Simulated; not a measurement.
# Si3N4: melt and quench

The task, for Si3N4: follow a random packing through a hot liquid and a fast quench, and see what structure it leaves.

Method: DFT PBE, scalar-relativistic, plane waves, PAW.

## 1. The system as given

The cell holds 21 atoms (N12Si9): a = 6.463 Å, b = 6.267 Å, c = 5.985 Å, α = 85.43°, β = 84.83°, γ = 85.47°.

It is the last frame of an earlier stage of the same melt, run at 1600 K.

The coordinates stand in the first input below.

## 2. Dynamics at 300 K

One k point, a Fermi-Dirac width of 0.050 eV and a fixed cell.

input.yaml reads:

```yaml
crystal:
  lattice:
    - [6.45212, 0.246429, 0.275834]
    - [0.246429, 6.257687, 0.238667]
    - [0.275834, 0.238667, 5.97352]
  atoms:
    - { symbol: Si, position: [0.1977754928, 0.6686158262, 0.6023335124] }
    - { symbol: Si, position: [0.5353475795, 0.940773385, 0.4629910006] }
    - { symbol: Si, position: [0.1623783384, 0.3306202785, 0.374424769] }
    - { symbol: Si, position: [0.8254373278, 0.5823736437, 0.2873664374] }
    - { symbol: Si, position: [0.7751666568, 0.2135691749, 0.7284560513] }
    - { symbol: Si, position: [0.6360034664, 0.6109729712, 0.8002373151] }
    - { symbol: Si, position: [0.0697921494, 0.2808621525, 0.8987101073] }
    - { symbol: Si, position: [0.4583276895, 0.1337064583, 0.0691065012] }
    - { symbol: Si, position: [0.1974135673, 0.8219021831, 0.0916014829] }
    - { symbol: "N", position: [0.1242481168, 0.3936832079, 0.6378296082] }
    - { symbol: "N", position: [0.9673540783, 0.3514219445, 0.1871875401] }
    - { symbol: "N", position: [0.7347853421, 0.9894967513, 0.6203454974] }
    - { symbol: "N", position: [0.2512483734, 0.0652071443, 0.9617023285] }
    - { symbol: "N", position: [0.3496356171, 0.1540622971, 0.3650863571] }
    - { symbol: "N", position: [0.0728978543, 0.7139920034, 0.3519877748] }
    - { symbol: "N", position: [0.7450049101, 0.4709830001, 0.5857118051] }
    - { symbol: "N", position: [0.4953411026, 0.8612978763, 0.1929362248] }
    - { symbol: "N", position: [0.6099843554, 0.6776703272, 0.1147044536] }
    - { symbol: "N", position: [0.5748825961, 0.3315737873, 0.9370414063] }
    - { symbol: "N", position: [0.4332296683, 0.7584920702, 0.6568929518] }
    - { symbol: "N", position: [0.0718345959, 0.7038353218, 0.8915087294] }
  symmetry: { detect: false }
basis:
  ecutwfc: 420
  xc_grid: 1
kpoints:
  mp_grid: { grid: [1, 1, 1], shift: [0.25, 0.25, 0.25] }
hamiltonian:
  xc: pbe
scf:
  occupations: { method: fermi_dirac, width: 0.05 }
  lower_state_search: "off"
  convergence: { dr2_threshold: 1.0e-05 }
output:
  forces: true
  stress: true
md:
  timestep: 2.0
  n_steps: 250
  ensemble: nvt_langevin
  friction: 0.03
  temperature: 300.0
  initial_velocities: maxwell_boltzmann
  seed: 9188
```

On the command line:

```
dft run input.yaml --threads 2 --pin off --max-ram 5120MiB --backend cpu --events-out ev --progress --plain --runs-dir out
```

Output, shortened:

```text
Warning: scf.convergence.dr2_threshold = 1e-5 eV is looser than this run's default, which is 1e-7 eV or tighter. The error in the forces grows as the threshold's square root, so leave the key out unless less accurate forces are enough
Warning: output.stress: scf.convergence.dr2_threshold = 1e-5 eV is looser than the 2.1e-9 eV advised for a printed stress (1e-10 eV for each atom of the cell: 21). What an SCF threshold leaves in a stress goes as its square root, and in the free energy as the threshold itself, and one [...]
Warning: RAYON_NUM_THREADS=2 ignored (pool sized by the plan → 2); use --threads N
[...]
Pseudopotentials: kind: paw
Pseudopotential: Si, paw, valence charge 4, recommended cutoff 420 eV (normal), Si.paw
Pseudopotential: N, paw, valence charge 5, recommended cutoff 420 eV (normal), N.paw
Functional definition: PBE
[...]
Crystal: 21 atoms, lattice volume = 240.009 Å³
Basis set: ecut = 420 eV, 4697 PW (Γ)
Bands: 69, of which v1, the nominal top of the filled ones, is band 48 counted from 1 (47 counted from 0)
Symmetry: 1 space group operations
k-points: 1
[...]
SCF iter   1: F=—  HF=-10333.766082 eV  |F-HF|=—  |Δ(HF+E_count)|=         —  Δρ=8.69e-3  dr2=2.23e-1  ethr=1.77e-3  ⟨swp⟩=6.0  Hψ=329  notcnv=0  defer=6
[...]
md step     0: t =     0.00 fs  T =   285.7 K  F+E_penalty+E_count = -10333.71865224 eV  E_kin = 0.775560 eV  P_inst = 4.2798 GPa  (7 SCF iters)
[...]
md step    11: t =    22.00 fs  T =   751.2 K  F+E_penalty+E_count = -10336.25291138 eV  E_kin = 2.039168 eV  P_inst = 5.2629 GPa  (4 SCF iters)
[...]
md step    22: t =    44.00 fs  T =   533.6 K  F+E_penalty+E_count = -10336.96244194 eV  E_kin = 1.448563 eV  P_inst = -0.2266 GPa  (4 SCF iters)
[...]
md step    33: t =    66.00 fs  T =   321.0 K  F+E_penalty+E_count = -10337.11921132 eV  E_kin = 0.871228 eV  P_inst = 3.2631 GPa  (4 SCF iters)
[...]
md step    44: t =    88.00 fs  T =   397.0 K  F+E_penalty+E_count = -10337.46727052 eV  E_kin = 1.077633 eV  P_inst = 2.0598 GPa  (4 SCF iters)
md step    45: t =    90.00 fs  T =   346.3 K  F+E_penalty+E_count = -10337.43275731 eV  E_kin = 0.940076 eV  P_inst = 2.2416 GPa  (4 SCF iters)
md step    46: t =    92.00 fs  T =   283.3 K  F+E_penalty+E_count = -10337.36823393 eV  E_kin = 0.769018 eV  P_inst = 2.4570 GPa  (4 SCF iters)
```

## 3. The log goes on: Langevin dynamics at 300 K from the last frame before

Output, continued, shortened:

```text
md step    47: t =    94.00 fs  T =   264.2 K  F+E_penalty+E_count = -10337.31424785 eV  E_kin = 0.717292 eV  P_inst = 2.6972 GPa  (4 SCF iters)
[...]
md step    77: t =   154.00 fs  T =   255.7 K  F+E_penalty+E_count = -10337.25192929 eV  E_kin = 0.693974 eV  P_inst = 4.0708 GPa  (4 SCF iters)
[...]
md step   107: t =   214.00 fs  T =   321.0 K  F+E_penalty+E_count = -10337.23792216 eV  E_kin = 0.871386 eV  P_inst = 2.4979 GPa  (4 SCF iters)
[...]
md step   137: t =   274.00 fs  T =   401.5 K  F+E_penalty+E_count = -10337.25404160 eV  E_kin = 1.089897 eV  P_inst = 2.6921 GPa  (4 SCF iters)
[...]
md step   166: t =   332.00 fs  T =   283.4 K  F+E_penalty+E_count = -10337.41857566 eV  E_kin = 0.769311 eV  P_inst = 1.8875 GPa  (4 SCF iters)
md step   167: t =   334.00 fs  T =   272.8 K  F+E_penalty+E_count = -10337.37045316 eV  E_kin = 0.740438 eV  P_inst = 1.7456 GPa  (4 SCF iters)
```

## 4. The output, continued: Langevin dynamics at 300 K from the last frame before

The log, continued, shortened:

```text
md step   168: t =   336.00 fs  T =   228.6 K  F+E_penalty+E_count = -10337.33715705 eV  E_kin = 0.620419 eV  P_inst = 1.6340 GPa  (4 SCF iters)
[...]
md step   188: t =   376.00 fs  T =   315.1 K  F+E_penalty+E_count = -10337.44704777 eV  E_kin = 0.855345 eV  P_inst = 3.1753 GPa  (4 SCF iters)
[...]
md step   208: t =   416.00 fs  T =   295.4 K  F+E_penalty+E_count = -10337.01340630 eV  E_kin = 0.801782 eV  P_inst = 0.4205 GPa  (4 SCF iters)
[...]
md step   228: t =   456.00 fs  T =   259.6 K  F+E_penalty+E_count = -10337.30489622 eV  E_kin = 0.704569 eV  P_inst = 1.3360 GPa  (4 SCF iters)
[...]
md step   248: t =   496.00 fs  T =   271.8 K  F+E_penalty+E_count = -10337.34123133 eV  E_kin = 0.737916 eV  P_inst = 0.6535 GPa  (4 SCF iters)
md step   249: t =   498.00 fs  T =   294.6 K  F+E_penalty+E_count = -10337.34442098 eV  E_kin = 0.799785 eV  P_inst = 0.4459 GPa  (4 SCF iters)
[...]
SCF converged after 6 iterations
Free energy (F): -10337.320704 eV
[...]
E sigma→0 (E₀):  -10337.320704 eV
Fermi energy:    8.610051 eV
[...]
--- Forces (eV/Å), atoms counted from 1 ---
  atom   1  Si     0.63013705     0.86899508     0.80835844
  atom   2  Si     0.24152969    -0.26212632     2.10343305
  atom   3  Si     0.07250801     0.10640167    -0.25020454
  atom   4  Si     0.02453076     0.62116802    -0.58377622
  atom   5  Si    -0.14060745     0.14489159     0.06135986
  atom   6  Si    -0.79360439     2.17476076    -0.66309219
  atom   7  Si     1.09862621    -0.40047658    -0.57477836
  atom   8  Si    -0.95559885     1.92422644    -1.09821203
[...]
--- Stress (GPa, compression-positive) ---
        7.066179      -4.062549      -8.807133
       -4.062558       3.959240       2.675592
       -8.807138       2.675587     -11.250721
  P = ⅓ Tr σ = -0.0751 GPa (-0.751 kbar)
--- Band table (eV) ---
[...]
--- MD trajectory: 250 steps, t = 0.0 → 500.0 fs ---
  final state: T = 272.0 K   F+E_penalty+E_count = -10337.32070355 eV   E_kin = 0.738368 eV
```

It took 2.8 min on 2 threads of Arm Neoverse V2, shared host; peak memory 0.38 GiB.

## 5. What the atoms did

The trajectory, every 18 steps (energies from step 0); msd is the mean square displacement from the start, the centre of mass held:

```csv
time (fs),T (K),potential energy change (meV/atom),pressure (GPa),msd N (Å²),msd Si (Å²)
0.0,286,0.0,4.3,0.000,0.000
36.0,438,-130.5,1.0,0.068,0.034
72.0,287,-163.5,2.5,0.108,0.050
108.0,263,-173.3,2.3,0.101,0.051
144.0,318,-165.2,2.0,0.078,0.042
180.0,322,-162.2,0.1,0.089,0.035
216.0,329,-170.5,2.0,0.087,0.052
252.0,414,-174.0,2.5,0.085,0.044
288.0,302,-150.6,3.6,0.069,0.051
324.0,360,-171.8,2.6,0.076,0.051
360.0,241,-170.8,4.1,0.097,0.049
396.0,295,-161.0,2.2,0.096,0.062
432.0,404,-173.9,0.6,0.092,0.064
468.0,325,-179.0,1.3,0.083,0.048
500.0,272,-171.5,0.3,0.081,0.049
```

time (fs), T (K) and a bar:
```
      0.0        286 ###
     22.0        751 ##############################
     44.0        534 #################
     66.0        321 #####
     86.0        387 #########
    108.0        263 #
    130.0        287 ###
    152.0        312 ####
    174.0        498 ###############
    196.0        362 #######
    218.0        309 ####
    240.0        336 ######
    260.0        377 ########
    282.0        341 ######
    304.0        313 ####
    326.0        332 #####
    348.0        247 
    370.0        240 
    392.0        291 ###
    414.0        321 #####
    434.0        399 #########
    456.0        260 #
    478.0        305 ####
    500.0        272 ##
```

Bonds that form or break, judged by distance (formed within 1.15 times the sum of covalent radii and held on average over 12 fs, broken when stretched by half; pairs already stretched at the start don't count as bonds):

```
time (fs)     bond  event
    144.0  Si9–N17  forms
```

Pair distribution over the second half of the run:

| r (Å) | g N–N | g Si–N | g Si–Si |
| --- | --- | --- | --- |
| 0.68 | 0.00 | 0.00 | 0.00 |
| 0.84 | 0.00 | 0.00 | 0.00 |
| 1.00 | 0.00 | 0.00 | 0.00 |
| 1.16 | 0.00 | 0.00 | 0.00 |
| 1.32 | 0.19 | 0.00 | 0.00 |
| 1.48 | 0.67 | 0.00 | 0.00 |
| 1.64 | 0.01 | 4.23 | 0.00 |
| 1.80 | 0.00 | 6.09 | 0.00 |
| 1.96 | 0.00 | 1.11 | 0.00 |
| 2.12 | 0.00 | 0.17 | 0.00 |
| 2.28 | 0.06 | 0.10 | 0.34 |
| 2.44 | 0.69 | 0.15 | 0.57 |
| 2.60 | 2.24 | 0.25 | 1.20 |
| 2.76 | 2.69 | 0.43 | 1.54 |
| 2.92 | 1.94 | 0.63 | 2.47 |

First peaks of g(r) (not always the tallest), and, where a minimum follows, the mean number of second-named atoms round a first-named one up to the next minimum:

| pair | peak (Å) | height | minimum (Å) | neighbours |
| --- | --- | --- | --- | --- |
| Si–N | 1.72 | 6.9 | 2.36 | 3.7 |

## 6. Frames from the trajectory

Extended XYZ, with forces in eV/Å:

```xyz
21
Lattice="6.452 0.246 0.276 0.246 6.258 0.239 0.276 0.239 5.974" Properties=species:S:1:pos:R:3:forces:R:3 pbc="T T T" time_fs=100.0 T=239 dE=-3.5729
Si    1.351    4.348    4.062    1.477    0.639   -0.176
Si    3.811    6.286    3.046    0.143   -1.410    0.847
Si    1.405    2.164    2.438   -0.731    0.783    0.733
Si    5.706    3.926    2.043    0.947   -0.416   -0.277
Si    5.167    1.850    4.407   -0.006    2.180    0.537
Si    4.263    4.155    4.951   -0.531    0.253    1.435
Si    0.568    1.930    5.477    0.070    0.128    1.171
Si    2.979    0.986    0.430    0.623    0.502   -1.822
Si    1.445    5.189    0.811    0.643    0.674    0.547
N     1.318    2.636    4.047    0.604   -0.506   -0.704
N     6.550    2.409    1.650   -0.586   -0.234   -1.780
N     5.205    6.684    3.905   -0.603   -1.574   -0.944
N     1.734    0.715    5.832    0.048   -0.669    0.487
N     2.841    1.431    2.060   -0.767    0.380    1.053
N     0.826    4.549    2.335    0.225    1.041   -0.659
N     5.128    3.567    3.623    0.929   -1.303   -0.201
N     3.727    5.592    1.280   -0.332    0.120    0.442
N     4.595    4.552    0.802   -0.465    0.007   -0.750
N     3.917    2.516    5.454   -0.626   -1.668    0.944
N     3.022    5.020    4.064   -0.582    1.342   -0.372
N     0.945    4.471    5.704   -0.478   -0.270   -0.510
21
Lattice="6.452 0.246 0.276 0.246 6.258 0.239 0.276 0.239 5.974" Properties=species:S:1:pos:R:3:forces:R:3 pbc="T T T" time_fs=200.0 T=394 dE=-3.7334
Si    1.405    4.529    3.977   -0.335   -0.771   -1.711
Si    3.820    6.278    3.020   -1.779    0.385   -1.365
Si    1.314    2.191    2.370   -1.433    1.074    0.840
Si    5.720    3.996    1.932   -0.572    0.329    0.605
Si    5.148    1.929    4.324    0.119   -0.730   -0.265
Si    4.232    4.167    4.975   -0.625    0.340    0.186
Si    0.553    2.034    5.376    0.635   -0.002    0.398
Si    2.895    1.047    0.341    0.143   -1.078   -0.150
Si    1.424    5.217    0.697    0.367    0.967    0.364
N     1.333    2.812    3.924    0.188   -1.349   -0.040
N     6.521    2.524    1.501   -0.251   -0.463   -1.015
N     5.185    6.731    3.770    1.013    0.353    0.516
N     1.660    0.733    5.754   -0.180    1.203   -0.580
N     2.644    1.399    1.982    1.843   -1.221    1.111
N     0.765    4.739    2.209   -0.206    0.103    0.613
N     5.013    3.509    3.570    1.198    1.105   -1.994
N     3.655    5.654    1.190    0.027   -0.629    0.350
N     4.546    4.624    0.640   -0.024   -0.086    0.625
N     3.941    2.475    5.445   -0.741    0.312    0.616
N     2.985    5.184    4.097    1.279    0.076   -0.341
N     0.894    4.539    5.554   -0.666    0.086    1.235
21
Lattice="6.452 0.246 0.276 0.246 6.258 0.239 0.276 0.239 5.974" Properties=species:S:1:pos:R:3:forces:R:3 pbc="T T T" time_fs=300.0 T=339 dE=-3.4477
Si    1.500    4.483    3.987   -1.780   -1.079    0.657
Si    3.823    6.322    3.037    0.011   -0.970    0.293
Si    1.232    2.158    2.443   -0.566    0.771    1.156
Si    5.824    4.115    1.928   -1.298   -0.536   -0.329
Si    5.160    1.919    4.313    0.989   -0.379   -0.664
Si    4.286    4.131    4.990    0.367    1.058   -0.500
Si    0.528    1.976    5.471    0.465    0.407   -1.622
Si    2.923    1.115    0.358   -1.155   -2.113    1.127
Si    1.516    5.275    0.749    0.657    1.210   -0.932
N     1.461    2.719    4.060   -1.062    0.593   -1.405
N     6.525    2.583    1.425    0.575   -0.225    0.952
N     5.334    6.688    3.765   -1.595   -0.031   -0.690
N     1.729    0.799    5.669    0.296   -1.087    1.359
N     2.590    1.315    2.081    0.630    0.572   -0.556
N     0.867    4.748    2.256   -0.357   -0.186    0.425
N     5.154    3.499    3.486    0.180    0.473    0.958
N     3.490    5.601    1.250    1.392   -0.149   -0.516
N     4.412    4.565    0.769    0.447   -0.269   -0.275
N     3.926    2.479    5.397    0.157    0.645    0.339
N     3.095    5.046    4.027    1.185    1.257    0.309
N     0.852    4.699    5.588    0.461    0.034   -0.081
21
Lattice="6.452 0.246 0.276 0.246 6.258 0.239 0.276 0.239 5.974" Properties=species:S:1:pos:R:3:forces:R:3 pbc="T T T" time_fs=400.0 T=361 dE=-3.4731
Si    1.533    4.420    3.968   -0.748   -0.091   -0.349
Si    3.846    6.343    3.093   -0.890   -1.118   -0.395
Si    1.355    2.054    2.402   -1.182    1.323    0.859
Si    5.848    4.098    1.834    0.694    0.109    1.048
Si    5.111    2.058    4.263    1.226    0.721    0.553
Si    4.351    4.250    4.974   -0.507   -0.236   -1.185
Si    0.607    2.022    5.456    0.390   -0.061   -0.937
Si    3.069    1.031    0.387   -0.705    0.614   -1.978
Si    1.636    5.248    0.713    0.288    1.383    0.912
N     1.502    2.685    3.958   -0.903    0.167   -0.379
N     6.585    2.555    1.521    0.533   -0.788   -0.786
N     5.203    6.827    3.853    0.769   -0.966   -0.247
N     1.809    0.807    5.735    0.112   -0.430    1.114
N     2.808    1.416    2.030    0.545   -0.560    0.264
N     0.907    4.808    2.262   -0.225   -0.018   -0.485
N     5.144    3.652    3.429   -0.086   -0.101    1.333
N     3.658    5.537    1.198    0.213    0.510    0.048
N     4.577    4.534    0.634    0.185    1.108    1.118
N     3.886    2.592    5.378    0.246   -0.778    0.609
N     3.064    5.198    4.170    1.243    0.377   -0.915
N     1.036    4.615    5.601   -1.197   -1.162   -0.205
21
Lattice="6.452 0.246 0.276 0.246 6.258 0.239 0.276 0.239 5.974" Properties=species:S:1:pos:R:3:forces:R:3 pbc="T T T" time_fs=500.0 T=272 dE=-3.6021
Si    1.446    4.415    3.940    0.630    0.869    0.808
Si    3.748    6.355    2.905    0.242   -0.262    2.103
Si    1.329    2.329    2.312    0.073    0.106   -0.250
Si    5.781    4.063    1.866    0.025    0.621   -0.584
Si    5.220    1.957    4.231   -0.141    0.145    0.061
Si    4.365    4.199    4.908   -0.794    2.175   -0.663
Si    0.573    1.987    5.380    1.099   -0.400   -0.575
Si    3.052    1.051    0.312   -0.956    1.924   -1.098
Si    1.612    5.345    0.711   -1.190   -1.622   -0.650
N     1.430    2.679    3.936   -0.181    0.681    0.302
N     6.541    2.555    1.387    0.026   -0.425    0.113
N     5.163    6.746    3.748   -0.212   -0.013   -0.651
N     1.817    0.802    5.635    0.133    0.762    1.076
N     2.760    1.564    1.952    0.367   -1.234   -0.277
N     0.850    4.687    2.221    0.858    0.398   -0.957
N     5.294    3.639    3.505   -0.799   -0.781    0.355
N     3.543    5.581    1.197    1.096    0.525   -0.772
N     4.594    4.696    0.615   -0.249   -0.171    0.859
N     4.045    2.608    5.408   -0.567   -2.447    0.515
N     3.061    5.153    4.001    0.496   -0.502   -0.340
N     0.962    4.705    5.549    0.046   -0.345    0.621
```

## 7. Summary of the stages

Means over the second half of each stage, earlier sessions' stages included (the first, hottest stages at a lower cutoff are left out); the pressure holds its kinetic part:

```csv
thermostat (K),duration (fs),mean T (K),mean P (GPa),mean potential energy over the last stage (meV/atom),largest msd at the end (Å²),wall time
4000,500,3761,9.9,827,2.33,3.9 min
2880,500,3054,8.2,421,1.56,4 min
1600,500,1587,4.0,170,0.14,3.3 min
300,500,313,1.9,0,0.08,2.8 min
```

## 8. Outcome

```
                               quantity                          value
                          300 K: length              250 steps of 2 fs
300 K: temperature, first and last step                  286 and 272 K
        300 K: temperature, second half  mean 313 K, from 158 to 457 K
```

Against a set 300 K the second half averages 313 K with a spread of 59 K (in equilibrium 21 atoms would scatter by about 53 K, over a far longer run). The thermostat is lowered by 3700 K within 1500 fs (some 2×10^15 K/s), far faster than any real quench. Averages from a run of 500 fs with 21 atoms are rough.
